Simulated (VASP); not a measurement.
**ThAs: density of states with PBE**

The system is ThAs.

```
CELL_PARAMETERS angstrom
0.00000 3.31400 3.31400
3.31400 0.00000 3.31400
3.31400 3.31400 0.00000
ATOMIC_POSITIONS crystal
Th 0.00000 0.00000 0.00000
As 0.25000 0.25000 0.25000
```

The cell comes from a database or a generator and needn't be the stable form of this composition.

```yaml
Program: VASP 6.6.1
Task: density of states
Functional: PBE
Potentials_or_basis: VASP PAW PBE potentials, release 64 (Th, As)
Cutoff: 520 eV
k_mesh: 10 × 10 × 10
Occupations: gaussian, width 0.05 eV
Spin: no spin polarisation
Dipole_correction: no
k_mesh_for_the_DOS: 15 × 15 × 15
Occupations_for_the_DOS: tetrahedron
Further_INCAR_settings: ALGO = Fast; EDIFF = 1e-06; NBANDS = 16
```

* Valence electrons inside the program's atomic spheres: Th 9.26; As 2.90

Levels at points of the mesh, in eV from the Fermi level:
```csv
k point,band 5,band 6,band 7,band 8,band 9,band 10,band 11,band 12,band 13,band 14
"(0.00, 0.00, 0.00)",-11.13,-3.23,-3.23,-3.23,-0.62,1.17,1.17,1.17,1.27,1.27
```

States per cell in windows of 0.5 eV (zero at the Fermi level; states under -8 eV left out):
| from (eV) | total | Th1_f | Th1_d | As2_p | Th1_p | Th1_s | As2_d |
| --- | --- | --- | --- | --- | --- | --- | --- |
| -8.0 | 0.00 | 0.00 | 0.00 | 0.00 | 0.00 | 0.00 | 0.00 |
| -7.5 | 0.00 | 0.00 | 0.00 | 0.00 | 0.00 | 0.00 | 0.00 |
| -7.0 | 0.00 | 0.00 | 0.00 | 0.00 | 0.00 | 0.00 | 0.00 |
| -6.5 | 0.00 | 0.00 | 0.00 | 0.00 | 0.00 | 0.00 | 0.00 |
| -6.0 | 0.00 | 0.00 | 0.00 | 0.00 | 0.00 | 0.00 | 0.00 |
| -5.5 | 0.00 | 0.00 | 0.00 | 0.00 | 0.00 | 0.00 | 0.00 |
| -5.0 | 0.00 | 0.00 | 0.00 | 0.00 | 0.00 | 0.00 | 0.00 |
| -4.5 | 0.06 | 0.00 | 0.00 | 0.01 | 0.00 | 0.00 | 0.00 |
| -4.0 | 0.96 | 0.02 | 0.09 | 0.22 | 0.01 | 0.05 | 0.00 |
| -3.5 | 1.21 | 0.04 | 0.11 | 0.31 | 0.02 | 0.06 | 0.00 |
| -3.0 | 2.37 | 0.07 | 0.37 | 0.65 | 0.07 | 0.01 | 0.00 |
| -2.5 | 1.13 | 0.06 | 0.14 | 0.34 | 0.05 | 0.01 | 0.00 |
| -2.0 | 0.34 | 0.02 | 0.04 | 0.11 | 0.02 | 0.00 | 0.00 |
| -1.5 | 0.00 | 0.00 | 0.00 | 0.00 | 0.00 | 0.00 | 0.00 |
| -1.0 | 0.00 | 0.00 | 0.00 | 0.00 | 0.00 | 0.00 | 0.00 |
| -0.5 | 1.02 | 0.09 | 0.24 | 0.02 | 0.03 | 0.00 | 0.01 |
| 0.0 | 0.99 | 0.31 | 0.16 | 0.03 | 0.01 | 0.01 | 0.01 |
| 0.5 | 3.13 | 1.55 | 0.48 | 0.06 | 0.01 | 0.01 | 0.05 |
| 1.0 | 6.39 | 5.22 | 0.23 | 0.02 | 0.01 | 0.00 | 0.04 |
| 1.5 | 5.09 | 4.11 | 0.37 | 0.03 | 0.01 | 0.01 | 0.01 |
| 2.0 | 0.01 | 0.00 | 0.00 | 0.00 | 0.00 | 0.00 | 0.00 |
| 2.5 | 0.00 | 0.00 | 0.00 | 0.00 | 0.00 | 0.00 | 0.00 |
| 3.0 | 0.00 | 0.00 | 0.00 | 0.00 | 0.00 | 0.00 | 0.00 |
| 3.5 | 0.00 | 0.00 | 0.00 | 0.00 | 0.00 | 0.00 | 0.00 |

It took 3.2 min on 1 thread of Intel(R) Xeon(R) Platinum 8488C (Sapphire Rapids), on a shared host, peak memory 0.33 GiB.

Caveat: spin-orbit coupling is left out, which moves the levels of the heavy elements.
